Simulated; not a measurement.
# LaRu2Si2 (I4/mmm): La, Y sharing one sublattice, part 2 of 3

Aim: share the 5 La sites of a supercell of LaRu2Si2 (I4/mmm) at random among La, Y, relax, and compare with the pure end members.

DFT PBE, scalar-relativistic, plane waves, PAW. Earlier steps stand in the parts before.

### 3 The log goes on: 4 La, 1 Y on the 5 sites of La, cell and atoms relaxed

The log, continued:

```text
basis re-selected at this cell: Δ(F+E_penalty+E_count) = -7.230e-6 eV, ΔP = -0.000 GPa vs the last step (what re-selecting the basis moved, of the pressure what is left beyond the Pulay correction that the steps carried, after the strain that the cell walked since its last selection, with what the two solves' SCF thresholds leave and, on support functions, any second-order correction that the steps lacked; it is no measure of the basis error at this ecutwfc). This SCF's stress stands 1.90e-1 GPa from its target on what of the cell is left free (relax.cell.stress_tol is 2.00e-1 GPa) and its largest allowed force component is 1.44e-2 eV/Å (relax.f_tol is 3.00e-2 eV/Å): within both
SCF converged after 8 iterations
Free energy (F): -94015.801453 eV
Harris-Foulkes:  -94015.801453 eV  (|F-HF|=2.91e-11)
Internal energy: -94015.784945 eV  (E = F + TS)
E sigma→0 (E₀):  -94015.793199 eV
Entropy (-TS):   -0.016508 eV (-0.660 meV/atom)
Fermi energy:    14.503123 eV
--- Per-component energies (eV) ---
  E_band       = -1563.152744
  E_kinetic    = 6666.294154
  E_local      = -22910.440308  (includes V_loc(G=0)·N_el)
  E_nonlocal   = 4126.788691
  E_hartree    = 8394.048230
  E_xc         = -3207.184099
  E_vxc        = -3674.338515  (∫ρ·V_xc dr)
  E_paw        = -64232.876266  (= ΣΔE_a)
  E_vpaw       = -2559.551564  (= ΣTr[D̂ρ^β])
  E_aug_tail   = -0.001645  (compensation charges beyond the density's cutoff)
  E_ewald      = -22852.413703
  E_smearing   = -0.016508  (= −TS)
  E_closure    = -0.000000  (closes the sum)
  Σ components = -94015.801453   (vs F -94015.801453, Δ=0.00e0)
--- Forces (eV/Å), atoms counted from 1 ---
  atom   1  La    -0.00055452     0.00151779     0.00030969
  atom   2  La    -0.00320040     0.00236148     0.00288676
  atom   3  Y      0.00329153     0.00048860    -0.00043636
  atom   4  La     0.00000963     0.00017166     0.00122190
  atom   5  La     0.00034257    -0.00182391     0.00094263
  atom   6  Ru    -0.00033652    -0.00303376    -0.00090875
  atom   7  Ru     0.00286759     0.00197849    -0.00230509
  atom   8  Ru     0.00128937    -0.00042993    -0.00189557
  atom   9  Ru     0.00090442    -0.00042484    -0.00528488
  atom  10  Ru    -0.00097759    -0.00029533     0.00741833
  atom  11  Ru     0.00141367     0.00102583    -0.00816479
  atom  12  Ru     0.00012349     0.00019142     0.00039814
  atom  13  Ru     0.00101813     0.00081920    -0.00082606
  atom  14  Ru     0.00009893    -0.00042620    -0.00114476
  atom  15  Ru    -0.00258686    -0.00051342     0.00548838
  atom  16  Si    -0.00561264    -0.00059127    -0.00748402
  atom  17  Si    -0.00281574    -0.00160327    -0.01123305
  atom  18  Si     0.00017205    -0.00038844    -0.00035144
  atom  19  Si    -0.00289432    -0.00108654    -0.00775717
  atom  20  Si    -0.00097389     0.00323378    -0.01144555
  atom  21  Si    -0.00287024     0.00409472     0.00783011
  atom  22  Si     0.00136696    -0.00251644     0.01198984
  atom  23  Si     0.00410008    -0.00046143    -0.00036937
  atom  24  Si     0.00076594    -0.00326878     0.00670634
  atom  25  Si     0.00505836     0.00098057     0.01441470
  max |Σ_I F_I| component: 4.39e-8 eV/Å
--- Stress (GPa, compression-positive) ---
       -0.103094       0.001925       0.012892
        0.001925      -0.099289       0.002037
        0.012892       0.002037      -0.187882
  P = ⅓ Tr σ = -0.1301 GPa (-1.301 kbar)
--- Band table (eV; the first three rows and the last of 36) ---
  k-point 0: bands = ["-57.5628", "-57.5535", "-57.5530", "-57.5530", "-57.5455", "-57.5455", "-57.5450", "-57.5417", "-57.5253", "-57.5229", "-28.1336", "-27.7449", "-27.7437", "-27.7437", "-27.7434", "-27.7370", "-27.7370", "-27.7019", "-27.6998", "-27.6896", "-27.6896", "-27.6171", "-27.6153", "-27.6104", "-27.6104", "-27.5732", "-27.5711", "-27.5606", "-27.5606", "-27.5579", "-27.5578", "-27.5109", "-27.4966", "-27.4966", "-27.4940", "-27.4855", "-27.4855", "-27.4849", "-27.4845", "-27.4679", "-27.4626", "-17.5460", "-17.5254", "-17.5253", "-17.5246", "-8.1563", "-8.1563", "-8.0330", "-1.6042", "-1.5966", "-1.5001", "-1.5001", "-1.3598", "-1.3581", "-1.3296", "-1.3296", "-1.3283", "-1.3281", "-1.3132", "-1.3132", "4.6438", "6.1387", "6.1388", "6.2643", "6.3082", "6.8044", "6.9791", "6.9792", "6.9841", "7.1814", "9.1888", "10.0816", "10.1605", "10.1606", "10.2378", "10.3983", "10.4783", "10.4784", "10.5426", "10.7893", "10.7894", "10.8793", "10.9274", "10.9410", "10.9411", "10.9423", "11.4827", "11.6587", "11.6588", "11.6600", "11.6601", "11.6651", "11.6771", "11.7184", "11.8391", "11.9580", "12.0059", "12.0062", "12.3054", "12.3055", "12.3141", "12.3537", "12.3766", "12.4667", "12.4870", "12.4873", "12.7462", "12.7462", "12.8693", "12.8870", "12.8871", "12.8971", "12.9135", "13.0330", "13.0403", "13.0476", "13.0477", "13.5065", "13.6062", "13.6072", "13.6438", "13.6440", "14.0700", "14.0702", "14.1562", "14.1647", "14.4493", "14.8919", "14.8921", "14.9236", "14.9940", "15.5771", "15.6162", "15.6164", "15.7757", "15.7804", "16.2963", "16.3220", "16.3221", "16.3396", "16.5606", "16.5607", "16.7024", "16.7169", "16.7170", "16.8734", "16.9966", "17.0153", "17.0617", "17.0617", "17.1109", "17.1388", "17.1600"]
  k-point 1: bands = ["-57.5620", "-57.5565", "-57.5525", "-57.5504", "-57.5483", "-57.5462", "-57.5426", "-57.5414", "-57.5250", "-57.5233", "-28.1335", "-27.7610", "-27.7447", "-27.7440", "-27.7385", "-27.7337", "-27.7299", "-27.7130", "-27.7028", "-27.6745", "-27.6590", "-27.6475", "-27.6327", "-27.6050", "-27.5967", "-27.5779", "-27.5755", "-27.5654", "-27.5598", "-27.5580", "-27.5459", "-27.5094", "-27.5000", "-27.4958", "-27.4918", "-27.4896", "-27.4865", "-27.4832", "-27.4819", "-27.4672", "-27.4634", "-17.5438", "-17.5302", "-17.5256", "-17.5216", "-8.1564", "-8.1563", "-8.0330", "-1.6132", "-1.5894", "-1.5011", "-1.4830", "-1.3930", "-1.3685", "-1.3516", "-1.3365", "-1.3219", "-1.3094", "-1.3067", "-1.2959", "4.8706", "5.9923", "6.0886", "6.1511", "6.2459", "6.7157", "6.9304", "7.0570", "7.1090", "7.3116", "9.4437", "9.8084", "10.0521", "10.1454", "10.1722", "10.3100", "10.3617", "10.4512", "10.6333", "10.6739", "10.8330", "10.8743", "11.0080", "11.0652", "11.1099", "11.2462", "11.2867", "11.3309", "11.5181", "11.5723", "11.6187", "11.6410", "11.7393", "11.7695", "11.8048", "11.8994", "11.9327", "11.9544", "12.1272", "12.2975", "12.4123", "12.4283", "12.4547", "12.4710", "12.4926", "12.6687", "12.7082", "12.7500", "12.8706", "12.8927", "13.0019", "13.0520", "13.0855", "13.1011", "13.1870", "13.2179", "13.2448", "13.2913", "13.3229", "13.4654", "13.7496", "13.7724", "14.0166", "14.0415", "14.1342", "14.3982", "14.4730", "14.7063", "14.7613", "14.8749", "15.1376", "15.2301", "15.3943", "15.6064", "15.8669", "15.9583", "16.2392", "16.2792", "16.3153", "16.3922", "16.4900", "16.5043", "16.5682", "16.6825", "16.9091", "16.9416", "16.9842", "17.0056", "17.0387", "17.0740", "17.0829", "17.1028", "17.1245"]
  k-point 2: bands = ["-57.5597", "-57.5596", "-57.5510", "-57.5509", "-57.5480", "-57.5479", "-57.5414", "-57.5413", "-57.5243", "-57.5242", "-28.1335", "-27.7599", "-27.7588", "-27.7450", "-27.7443", "-27.7258", "-27.7250", "-27.7028", "-27.7026", "-27.6557", "-27.6555", "-27.6513", "-27.6513", "-27.6027", "-27.6026", "-27.5841", "-27.5840", "-27.5587", "-27.5586", "-27.5484", "-27.5483", "-27.5064", "-27.5041", "-27.4934", "-27.4934", "-27.4894", "-27.4886", "-27.4814", "-27.4814", "-27.4655", "-27.4654", "-17.5403", "-17.5345", "-17.5260", "-17.5204", "-8.1564", "-8.1563", "-8.0330", "-1.6239", "-1.5740", "-1.5034", "-1.4658", "-1.4255", "-1.3805", "-1.3584", "-1.3432", "-1.3143", "-1.3054", "-1.2992", "-1.2857", "5.4238", "5.4346", "6.0258", "6.0894", "6.2214", "6.8419", "6.8506", "6.9236", "7.3396", "7.3826", "9.7665", "9.7750", "9.9334", "9.9528", "10.0984", "10.1614", "10.2728", "10.4551", "10.4628", "10.8355", "10.8799", "10.9535", "10.9847", "11.2023", "11.2171", "11.2836", "11.3045", "11.4390", "11.4631", "11.4840", "11.5393", "11.6039", "11.6922", "11.7407", "11.7891", "11.8186", "11.8430", "11.8766", "11.9442", "11.9598", "12.2574", "12.4758", "12.5565", "12.6746", "12.6948", "12.7006", "12.7773", "12.7938", "12.8184", "12.9103", "13.0029", "13.0387", "13.1056", "13.1748", "13.2144", "13.2490", "13.6490", "13.6972", "13.7067", "13.7332", "13.7345", "13.7642", "13.7700", "13.9039", "13.9120", "14.1425", "14.2489", "14.3531", "14.9829", "15.0377", "15.1277", "15.1316", "15.4243", "15.5998", "15.6316", "15.9587", "15.9695", "16.2911", "16.3011", "16.3729", "16.4023", "16.5274", "16.5648", "16.5883", "16.8199", "16.9389", "16.9544", "17.0257", "17.0545", "17.0625", "17.1075", "17.1198", "17.1471"]
  k-point 35: bands = ["-57.5628", "-57.5535", "-57.5530", "-57.5530", "-57.5455", "-57.5455", "-57.5450", "-57.5417", "-57.5252", "-57.5229", "-28.1334", "-27.7464", "-27.7448", "-27.7438", "-27.7438", "-27.7369", "-27.7368", "-27.6999", "-27.6993", "-27.6898", "-27.6898", "-27.6170", "-27.6154", "-27.6103", "-27.6103", "-27.5733", "-27.5711", "-27.5606", "-27.5606", "-27.5579", "-27.5578", "-27.5089", "-27.4967", "-27.4960", "-27.4959", "-27.4859", "-27.4859", "-27.4853", "-27.4840", "-27.4681", "-27.4622", "-17.5414", "-17.5268", "-17.5267", "-17.5261", "-8.1564", "-8.1564", "-8.0331", "-1.6131", "-1.6062", "-1.5061", "-1.5061", "-1.4249", "-1.3622", "-1.3605", "-1.3040", "-1.3040", "-1.3017", "-1.3017", "-1.3006", "5.7395", "5.8586", "5.8587", "6.0005", "6.0144", "6.0302", "7.3459", "7.4366", "7.4367", "7.4408", "9.4066", "9.5446", "9.5447", "9.5694", "9.5869", "10.5702", "10.5790", "10.5792", "10.6270", "10.6887", "10.6888", "10.9335", "10.9402", "10.9403", "10.9540", "11.0399", "11.4370", "11.4371", "11.5075", "11.5544", "11.5588", "11.6284", "11.6285", "11.6521", "11.8194", "11.8886", "11.9007", "11.9219", "11.9220", "12.1536", "12.3744", "12.3746", "12.7252", "12.7861", "12.7862", "12.8207", "12.9379", "13.0717", "13.0931", "13.0932", "13.1397", "13.1399", "13.1761", "13.1831", "13.2011", "13.2157", "13.2259", "13.2261", "13.2361", "13.3682", "13.4041", "13.4043", "14.2969", "14.4539", "14.6229", "14.6231", "14.6360", "14.6684", "14.6685", "14.8258", "14.8884", "15.0586", "15.0589", "15.7718", "15.7935", "15.9588", "15.9981", "15.9982", "16.0082", "16.4741", "16.4742", "16.4975", "16.6141", "16.8222", "16.9291", "16.9718", "16.9788", "17.0167", "17.0167", "17.1120", "17.1121", "17.1921", "17.1989"]
--- Relaxed structure (4 steps of the walk, 4 accepted, 1 SCFs on fresh bases) ---
  F+E_penalty+E_count = -94015.80145318 eV   max|allowed force component| = 1.441e-2 eV/Å   (the final SCF, on the basis selected at the relaxed cell)
  cell:  # Å, volume = 442.9225 Å³
    - [-2.114492474396878, -6.341812016304743, 4.955951163378999]
    - [-6.341527868200297, 2.1140378150469195, -4.954991463069574]
    - [6.342594435551973, -2.113919966323987, -4.956305402373549]
  atoms:
    - { symbol: La, position: [0.7986675434442212, 0.6002212302305684, 0.1997342177740983] }
    - { symbol: La, position: [0.3995246288132874, 0.799556770462009, 0.6013187112224025] }
    - { symbol: Y, position: [0.5991259975157825, 0.19993061693546038, 0.4004309423510483] }
    - { symbol: La, position: [0.20015371330690643, 0.40064913101373323, 0.8008203293601772] }
    - { symbol: La, position: [-0.002067443565284032, -0.0008778341212824801, 0.00011688038458366665] }
    - { symbol: Ru, position: [0.4986844862740321, 0.24666257984781434, 0.7467084883365471] }
    - { symbol: Ru, position: [0.09910761246866467, 0.4498814337213869, 0.15044873292634758] }
    - { symbol: Ru, position: [0.2996005373966361, 0.8536043060058052, 0.9538341928186821] }
    - { symbol: Ru, position: [0.8985380970554265, 0.05272424924375416, 0.3536182367296662] }
    - { symbol: Ru, position: [0.699400852712081, 0.6465277511161633, 0.5476736921083831] }
    - { symbol: Ru, position: [0.6994198398886258, 0.15302871732487935, 0.05413502681027796] }
    - { symbol: Ru, position: [0.29958659035306595, 0.3470121795977745, 0.44725889836338817] }
    - { symbol: Ru, position: [0.4987520139908071, 0.7532637853591215, 0.25331925957392515] }
    - { symbol: Ru, position: [0.09906847415632941, 0.9498425650763652, 0.6504431832112657] }
    - { symbol: Ru, position: [0.8984983339689221, 0.5461612530562339, 0.8471094842393789] }
    - { symbol: Si, position: [0.7984365398599491, 0.23465587118038894, 0.8366294856716987] }
    - { symbol: Si, position: [0.39965849747871196, 0.43656030784902533, 0.23586882613869892] }
    - { symbol: Si, position: [0.5990494101156595, 0.8415507770654402, 0.04216397307365499] }
    - { symbol: Si, position: [0.19769238501666142, 0.035236168629945275, 0.43526351386428713] }
    - { symbol: Si, position: [0.0003968249047127502, 0.6359755291911541, 0.6372199054615172] }
    - { symbol: Si, position: [0.7985300306586814, 0.9631376016878547, 0.5650727015557596] }
    - { symbol: Si, position: [0.3996534111901706, 0.16510402430963958, 0.9643110511901651] }
    - { symbol: Si, position: [0.5990462246129556, 0.558194302845564, 0.7587429597551889] }
    - { symbol: Si, position: [0.1977275328495119, 0.7637211626386864, 0.16367755632582767] }
    - { symbol: Si, position: [0.00044535253348385723, 0.3645766726325153, 0.3656700295530313] }
```

Wall time 4.1 min (8 threads of Arm Neoverse V2, shared host); peak memory 3.9 GiB.

Step by step:

| step | energy from step 1 (eV/cell) | largest force component (eV/Å) | pressure (GPa) | volume (Å³) |
| --- | --- | --- | --- | --- |
| 1 | 0.0000 | 0.8974 | 0.61 | 442.95 |
| 2 | -0.1544 | 0.2761 | 0.22 | 442.55 |
| 3 | -0.1975 | 0.0291 | 0.11 | 441.94 |
| 4 | -0.1982 | 0.0144 | -0.13 | 442.92 |
| 5 | -0.1982 | 0.0144 | -0.13 | 442.92 |

Step 1 is the start. Step 5 repeats the geometry before on a plane-wave basis chosen anew for that cell, so the energy can jump there without any move; the table keeps such jumps.

| input's cell | before | after | change |
| --- | --- | --- | --- |
| a (Å) | 8.322 | 8.322 | +0.0 % |
| b (Å) | 8.322 | 8.321 | -0.0 % |
| c (Å) | 8.322 | 8.322 | +0.0 % |
| α (°) | 106.87 | 106.90 | +0.03° |
| γ (°) | 110.79 | 110.77 | -0.02° |
| volume (Å³/atom) | 17.72 | 17.72 | -0.0 % |

The atom that moved most is La2, by 0.06 Å, apart from the change of the cell.

It ends with free energy -94015.801 eV, no gap on the mesh.

Density in a lattice plane of the grid's cell (edges 8.32 and 8.32 Å, at 0.000 of the third edge), which holds La and Si.

Ten even steps from ' ' (0.08 e/Å³) to '@' (3.38 e/Å³):
```
====::                    ..==++::..      ::====
--::                    ..==@@##--        ..::--
                        ..==++--..              
                          ......                
                            ......              
..                          ..            ......
..                                  ......==**==
..                                ......--%%@@++
                                      ..--**==..
    ......                              ......  
  ..==**--..                                    
..==@@%%--......                                
..--++--......                                  
  ....              ..                          
                ......                          
                  ......                        
  ..            ..==**==..                      
----::..      ..--%%@@==..                    ::
======::      ..--**==..                    ::==
--====..        ......      ......        ..====
```
Columns run along the first of these edges and rows up along the second, over one cell in 24 and 20 even steps from the bottom left corner. Atoms in the plane (fractional): La at (1.00, 0.00), Si at (0.64, 0.64), Si at (0.36, 0.37).

ELF in the same plane.

Values, 12 rows by 12 columns:
```
0.80 0.59 0.11 0.47 0.52 0.45 0.20 0.60 0.36 0.23 0.16 0.81
0.17 0.11 0.18 0.19 0.20 0.26 0.27 0.38 0.23 0.29 0.08 0.16
0.33 0.47 0.20 0.08 0.14 0.16 0.34 0.56 0.60 0.48 0.29 0.23
0.33 0.52 0.21 0.14 0.15 0.11 0.59 0.40 0.22 0.60 0.23 0.39
0.24 0.44 0.26 0.16 0.12 0.27 0.71 0.45 0.42 0.55 0.39 0.61
0.36 0.21 0.28 0.34 0.60 0.71 0.82 0.72 0.60 0.34 0.26 0.20
0.26 0.60 0.38 0.55 0.40 0.44 0.72 0.29 0.11 0.15 0.26 0.46
0.33 0.35 0.23 0.60 0.22 0.42 0.60 0.12 0.14 0.14 0.21 0.54
0.34 0.23 0.28 0.47 0.60 0.54 0.34 0.16 0.13 0.08 0.21 0.48
0.18 0.17 0.08 0.28 0.23 0.39 0.26 0.26 0.21 0.22 0.20 0.11
0.79 0.82 0.17 0.23 0.39 0.61 0.20 0.46 0.54 0.48 0.11 0.61
0.02 0.79 0.17 0.33 0.33 0.25 0.36 0.26 0.33 0.34 0.18 0.79
```
Columns run along the first of these edges and rows up along the second, over one cell in 12 and 12 even steps from the bottom left corner. Atoms in the plane (fractional): La at (1.00, 0.00), Si at (0.64, 0.64), Si at (0.36, 0.37).

Both are smooth fields of the valence electrons: close to the nuclei they are not physical.

The highest ELF values outside the cores: 0.83 on the Si–Si line, 1.0 Å from Si; 0.72 beside Si, off the lines to its neighbours, 1.0 Å from Si; 0.72 on the Si–Ru line, 0.9 Å from Si.

### 4 2 La, 3 Y, cell and atoms relaxed

File input.yaml:

```yaml
crystal:
  lattice:
    - [-2.1016014051, -6.3048042152, 4.8768573553]
    - [-6.3048042152, 2.1016014051, -4.8768573553]
    - [6.3048042152, -2.1016014051, -4.8768573553]
  atoms:
    - { symbol: La, position: [0.8006010785, 0.6029116085, 0.2032371138] }
    - { symbol: "Y", position: [0.3969573121, 0.8012662774, 0.6007429833] }
    - { symbol: La, position: [0.6032412925, 0.2028902133, 0.4062998718] }
    - { symbol: "Y", position: [0.1987074518, 0.3971378185, 0.7980352836] }
    - { symbol: "Y", position: [-0.0003063704, -0.0042529619, -0.0042376528] }
    - { symbol: Ru, position: [0.501504753, 0.2551156038, 0.7532596751] }
    - { symbol: Ru, position: [0.1013324514, 0.4569101119, 0.152859804] }
    - { symbol: Ru, position: [0.2968745153, 0.8481033524, 0.9456775464] }
    - { symbol: Ru, position: [0.9036761915, 0.0537448925, 0.3507412922] }
    - { symbol: Ru, position: [0.699608351, 0.6512580697, 0.5493840773] }
    - { symbol: Ru, position: [0.6955767441, 0.1473945045, 0.0443734906] }
    - { symbol: Ru, position: [0.3010480113, 0.3543762712, 0.4491994489] }
    - { symbol: Ru, position: [0.5015794716, 0.75369948, 0.2510176627] }
    - { symbol: Ru, position: [0.1092424889, 0.9522110658, 0.6533142111] }
    - { symbol: Ru, position: [0.8996582272, 0.5503862235, 0.8518503813] }
    - { symbol: Si, position: [0.8007747446, 0.2370323558, 0.8378309133] }
    - { symbol: Si, position: [0.3998635191, 0.4375927603, 0.2361328022] }
    - { symbol: Si, position: [0.5973668281, 0.8381014594, 0.040135637] }
    - { symbol: Si, position: [0.2012499878, 0.0372712273, 0.4345943986] }
    - { symbol: Si, position: [-0.0047504177, 0.6350548404, 0.6355540879] }
    - { symbol: Si, position: [0.8003792867, 0.965045116, 0.5595709872] }
    - { symbol: Si, position: [0.3999891704, 0.1609233055, 0.9658632577] }
    - { symbol: Si, position: [0.6015503773, 0.5612454182, 0.7621089937] }
    - { symbol: Si, position: [0.2002152946, 0.7611830633, 0.1622985208] }
    - { symbol: Si, position: [0.0019957895, 0.3572181651, 0.3587998227] }
basis:
  ecutwfc: 420
kpoints:
  mp_grid: { grid: [4, 4, 4] }
hamiltonian:
  xc: pbe
scf:
  occupations: { method: gaussian, width: 0.05 }
output:
  forces: true
  stress: true
  eigenvalues: true
  write_density: true
  write_potential: true
  elf: true
  volumetric_format: npy
relax:
  adjacent_minimum: "off"
  f_tol: 0.03
  max_steps: 45
  cell: { stress_tol: 0.2 }
```

Started as:

```
$ dft run input.yaml --threads 8 --pin off --max-ram 14336MiB --backend cpu --events-out ev --progress --plain --runs-dir out
```

Log, shortened:

```text
Warning: RAYON_NUM_THREADS=8 ignored (pool sized by the plan → 8); use --threads N
[...]
[... 5 set-up lines as earlier in the session ...]
[...]
Fermi energy:    14.503287 eV
[...]
--- Forces (eV/Å), atoms counted from 1 ---
  atom   1  La     0.01328996    -0.00002752    -0.01269920
  atom   2  Y      0.00576956    -0.00470722    -0.00381723
  atom   3  La    -0.00451832    -0.00513780     0.00291369
  atom   4  Y      0.00180298    -0.00194538     0.00015928
  atom   5  Y     -0.00563405    -0.00075462     0.00213604
  atom   6  Ru     0.00546806    -0.00129293     0.01177129
  atom   7  Ru     0.00098039    -0.00762784     0.00048402
  atom   8  Ru     0.01008311    -0.00421044     0.00560084
[...]
```

[end of part 2 of 3]
